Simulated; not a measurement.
Free-standing sheet of GaBiH2 (a trial structure of the chair type), cell area 17.829 Å²:

```xyz
4
Lattice="4.5373 0.0000 0.0000 -2.2686 3.9294 0.0000 0.0000 0.0000 32.0000" Properties=species:S:1:pos:R:3 pbc="T T F"
Ga    0.0000    2.6196   16.3976
Bi    2.2686    1.3098   15.5820
H     0.0000    2.6196   17.9698
H     2.2686    1.3098   13.7906
```

Computed with DFT PBE+D3(BJ), scalar-relativistic, plane waves, PAW. Plane waves to 420 eV, a k mesh through Γ of 9×9×1 on the computed 4-atom cell and Gaussian smearing (0.02 eV); no spin polarisation. The sheet is isolated along c (Coulomb cut-off).

In an external field along +c, atoms held, its energy changes by 1.196 meV a cell at +0.2 V/Å and by -17.065 meV at −0.2 V/Å.

Problem. What dipole and polarisability along c does the sheet have?

Solution. ΔE = −pF − αF²/2. The odd part gives p = −[ΔE(+F) − ΔE(−F)]/(2F) = -0.0457 e·Å a cell (-0.219 D; the two faces differ). The even part gives α = −[ΔE(+F) + ΔE(−F)]/F² = 0.3967 e·Å²/V.

Problem. What thickness does that polarisability stand for?

Solution. α/(ε0·A) = 0.3967 × 180.95/17.829 = 4.03 Å. For a slab of thickness t and dielectric constant ε this equals t(1 − 1/ε), so it is the thickness over which the sheet would screen the field wholly.

Problem. Predict the energy change at +0.35 V/Å.

Solution. −p·0.35 − α·0.35²/2 = -8.32 meV; the calculation gives -8.32 meV, so the response is still linear.

Spin-orbit coupling is left out, which matters for the bands of heavy elements.

Wall times with 4 atoms in the input: PBE+D3(BJ) single point (3 runs), 25 s each; PBE+D3(BJ) cell relaxation, 92 s. They ran on one thread (processor not recorded). The times give a sense of scale, and aren't a controlled comparison. The program was a development build.
